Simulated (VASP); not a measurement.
# Ag (Fm-3m) in VASP: notebook, part 2 of 2

VASP 6.6.1.

## 4. Single point, r2SCAN

This run uses another cell than the first one, of 20.15 Å³/atom, 1.168 times its volume.

The input, POSCAR:

```
Ag
1.0
    2.7211918719      0.0000000000      0.0000000000
    0.0000000000      2.7211918719      0.0000000000
    0.0000000000      0.0000000000      2.7211918719
Ag
1
Direct
    0.0000000000      0.0000000000      0.0000000000
```

The input, INCAR.step1:

```
SYSTEM = Ag
PREC = Accurate ; ENCUT = 520
ISMEAR = 0 ; SIGMA = 0.1
LREAL = .False. ; LASPH = .True.
NELM = 100 ; NBANDS = 12
GGA = PE ; ALGO = Normal
EDIFF = 1E-4 ; LWAVE = .True.
LCHARG = .False.
```

The input, INCAR.step2:

```
SYSTEM = Ag
PREC = Accurate ; ENCUT = 520
EDIFF = 1E-6 ; ISMEAR = 0
SIGMA = 0.1 ; LREAL = .False.
LASPH = .True. ; NELM = 100
ALGO = Normal ; ISIF = 2
LWAVE = .False. ; LCHARG = .True.
METAGGA = R2SCAN ; LMIXTAU = .True.
LELF = .True. ; LVHAR = .True.
NBANDS = 12 ; ISTART = 1
```

The input, KPOINTS:

```
Automatic mesh
0
Gamma
  6 6 6
  0 0 0
```

Potentials or basis: VASP PAW PBE potentials, release 64 (Ag).

Launch:

```
cat potpaw_PBE.64/Ag/POTCAR > POTCAR
cp INCAR.step1 INCAR
mpirun -np 1 vasp_std > vasp.out
cp INCAR.step2 INCAR
mpirun -np 1 vasp_std > vasp.out
```

OUTCAR:

```text
SYSTEM = Ag
   PREC = Accurate
   ENCUT = 520
   EDIFF = 1E-6
   ISMEAR = 0
   LREAL = .False.
   LASPH = .True.
   NELM = 100
   ISIF = 2
   METAGGA = R2SCAN
   ISTART = 1

 ion  position               nearest neighbor table
   1  0.000  0.000  0.000-

  LATTYP: Found a simple cubic cell.
 ALAT       =     2.7211918719

  Lattice vectors:

 A1 = (   2.7211918719,   0.0000000000,   0.0000000000)
 A2 = (   0.0000000000,   2.7211918719,   0.0000000000)
 A3 = (   0.0000000000,   0.0000000000,   2.7211918719)

[... 472 lines left out ...]
     11      21.1117      0.00000
     12      21.1117      0.00000

------------------------ aborting loop because EDIFF is reached ----------------------------------------

  FORCE on cell =-STRESS in cart. coord.  units (eV):
  Direction    XX          YY          ZZ          XY          YZ          ZX
  --------------------------------------------------------------------------------------
  -------------------------------------------------------------------------------------
  Total       -0.0206894     -0.0206894     -0.0206894      0.0000000     -0.0000000      0.0000000
  in kB       -1.6450572     -1.6450572     -1.6450572      0.0000000     -0.0000000      0.0000000
  external PRESSURE =      -1.6450572 kB  Pullay stress =       0.0000000 kB

 VOLUME and BASIS-vectors are now :
 -----------------------------------------------------------------------------
  energy-cutoff  :      520.00
  volume of cell :       20.15
      direct lattice vectors                 reciprocal lattice vectors
     2.721191872  0.000000000  0.000000000     0.367486031  0.000000000  0.000000000
     0.000000000  2.721191872  0.000000000     0.000000000  0.367486031  0.000000000
     0.000000000  0.000000000  2.721191872     0.000000000  0.000000000  0.367486031

 POSITION                                       TOTAL-FORCE (eV/Angst)
 -----------------------------------------------------------------------------------
      0.00000      0.00000      0.00000         0.000000      0.000000      0.000000
 -----------------------------------------------------------------------------------
    total drift:                               -0.000000     -0.000000     -0.000000

  FREE ENERGIE OF THE ION-ELECTRON SYSTEM (eV)
  ---------------------------------------------------
  free  energy   TOTEN  =       -21.0204421258 eV

  energy  without entropy=      -21.0141733527  energy(sigma->0) =      -21.01730774
```

OUTCAR.step1:

```text
SYSTEM = Ag
   PREC = Accurate
   ENCUT = 520
   ISMEAR = 0
   LREAL = .False.
   LASPH = .True.
   NELM = 100
[... 510 lines left out ...]
 -----------------------------------------------------------------------------------
      0.00000      0.00000      0.00000         0.000000      0.000000      0.000000
 -----------------------------------------------------------------------------------
    total drift:                               -0.000000     -0.000000     -0.000000

  FREE ENERGIE OF THE ION-ELECTRON SYSTEM (eV)
  ---------------------------------------------------
  free  energy   TOTEN  =        -2.3854798273 eV

  energy  without entropy=       -2.3792110542  energy(sigma->0) =       -2.38234544
```

It took 9.7 s on 1 thread of AMD EPYC 9R45 (Zen 5), shared host; peak memory 0.1 GiB.

Results:

```yaml
Free_energy: -21.0204 eV
Pressure: -0.2 GPa
Band_gap_on_the_k_mesh: none (metal or under the smearing width)
```

Levels at points of the mesh, in eV from the Fermi level:
| k point | band 3 | band 4 | band 5 | band 6 | band 7 | band 8 |
| --- | --- | --- | --- | --- | --- | --- |
| (0.00, 0.00, 0.00) | -6.30 | -3.19 | -3.19 | -3.19 | 14.55 | 14.55 |
| (0.50, 0.00, 0.00) | -4.21 | -4.21 | -3.10 | -0.59 | 1.68 | 17.70 |
| (0.50, 0.50, 0.00) | -4.03 | -4.03 | -2.36 | 3.98 | 3.98 | 7.80 |
| (0.50, 0.50, 0.50) | -5.74 | -2.30 | -2.30 | 8.85 | 8.85 | 8.85 |

Caveat: the k mesh is coarse (spacing up to 0.38 Å⁻¹), so the values aren't converged; the PAW data sets were made with another functional, which shifts forces and pressure a little.

## 5. Relaxation of cell and atoms, r2SCAN

This run uses another cell than the first one, of 18.18 Å³/atom, 1.054 times its volume.

The input, POSCAR:

```
Ag
1.0
    2.6295146812      0.0000000000      0.0000000000
    0.0000000000      2.6295146812      0.0000000000
    0.0000000000      0.0000000000      2.6295146812
Ag
1
Direct
    0.0000000000      0.0000000000      0.0000000000
```

The input, INCAR.step1:

```
SYSTEM = Ag
PREC = Accurate ; ENCUT = 600
ISMEAR = 0 ; SIGMA = 0.1
LREAL = .False. ; LASPH = .True.
NELM = 100 ; GGA = PE
ALGO = Normal ; EDIFF = 1E-4
LWAVE = .True. ; LCHARG = .False.
```

The input, INCAR.step2:

```
SYSTEM = Ag
PREC = Accurate ; ENCUT = 600
EDIFF = 1E-6 ; ISMEAR = 0
SIGMA = 0.1 ; LREAL = .False.
LASPH = .True. ; NELM = 100
ALGO = Normal ; ISIF = 3
LWAVE = .False. ; LCHARG = .False.
METAGGA = R2SCAN ; LMIXTAU = .True.
IBRION = 2 ; NSW = 90
EDIFFG = -0.04 ; ISTART = 1
```

The input, KPOINTS:

```
regular mesh
0
Gamma
  6 6 6
  0 0 0
```

Launch:

```
cat potpaw_PBE.64/Ag/POTCAR > POTCAR
cp INCAR.step1 INCAR
mpirun -np 1 vasp_std > vasp.out
cp INCAR.step2 INCAR
mpirun -np 1 vasp_std > vasp.out
```

Run time: 34 s. Hardware: 1 thread of AMD EPYC 9R45 (Zen 5), shared host; peak memory 0.12 GiB.

It converged, with:

* Free energy: -21.0191 eV
* Relaxed volume: 20.10 Å³/atom
* Relaxed cell: a = 2.719 Å, b = 2.719 Å, c = 2.719 Å, α = 90.00°, β = 90.00°, γ = 90.00°
* Space group after relaxing (to 0.05 Å): Pm-3m (No. 221)
* Energy gained by relaxing: 57.7 meV/atom
* Ionic steps: 3
* Pressure after relaxing: 0.0 GPa
* Band gap on the k mesh: none (metal or under the smearing width)

The path:
| step | energy change (eV) | largest force (eV/Å) | pressure (GPa) | volume (Å³) |
| --- | --- | --- | --- | --- |
| 1 | 0.0000 | 0.0000 | 10.77 | 18.18 |
| 2 | -0.0337 | 0.0000 | -4.74 | 21.59 |
| 3 | -0.0577 | 0.0000 | 0.00 | 20.10 |

Final structure:
```cif
data_structure
_symmetry_space_group_name_H-M 'P 1'
_symmetry_Int_Tables_number 1
_cell_length_a 2.7190
_cell_length_b 2.7190
_cell_length_c 2.7190
_cell_angle_alpha 90.000
_cell_angle_beta 90.000
_cell_angle_gamma 90.000
_cell_volume 20.10
loop_
_atom_site_label
_atom_site_type_symbol
_atom_site_fract_x
_atom_site_fract_y
_atom_site_fract_z
_atom_site_occupancy
Ag1 Ag 0.00000 0.00000 0.00000 1
```

Levels at points of the mesh, in eV from the Fermi level:
```tsv
k point	band 1	band 2	band 3	band 4	band 5	band 6	band 7	band 8	band 9
(0.00, 0.00, 0.00)	-6.79	-6.31	-6.31	-3.20	-3.20	-3.20	14.57	14.57	14.57
(0.50, 0.00, 0.00)	-6.00	-5.61	-4.21	-4.21	-3.10	-0.60	1.69	17.71	19.74
(0.50, 0.50, 0.00)	-6.29	-5.48	-4.03	-4.03	-2.36	3.98	3.98	7.82	9.87
(0.50, 0.50, 0.50)	-5.75	-5.75	-5.75	-2.30	-2.30	8.87	8.87	8.87	10.56
```

Caveat: the k mesh is coarse (spacing up to 0.40 Å⁻¹), so the values aren't converged; the PAW data sets were made with another functional, which shifts forces and pressure a little.

## 6. Summary

```csv
task,cell,k mesh,cutoff (eV),mesh quality,gap on the mesh (eV),pressure (GPa),relaxed volume (Å³/atom)
single point,"Fm-3m, 17.24 Å³/atom",9 × 9 × 9,520,not flagged,none,0.1,-
relaxation of cell and atoms,relaxed,9 × 9 × 9,600,not flagged,none,-0.1,17.28
single point,"Pm-3m, 20.15 Å³/atom",6 × 6 × 6,520,coarse,none,-0.2,-
relaxation of cell and atoms,relaxed,6 × 6 × 6,600,coarse,none,0.0,20.10
```

Alike in all rows: level r2SCAN; potentials or basis VASP PAW PBE potentials, release 64 (Ag); no spin polarisation; smearing gaussian 0.1 eV.

Caveats: some runs use coarse meshes; the PAW data sets were made with another functional, which shifts forces and pressure a little.

Total energies depend on the potentials used, so only differences within one code and one set of settings carry meaning.
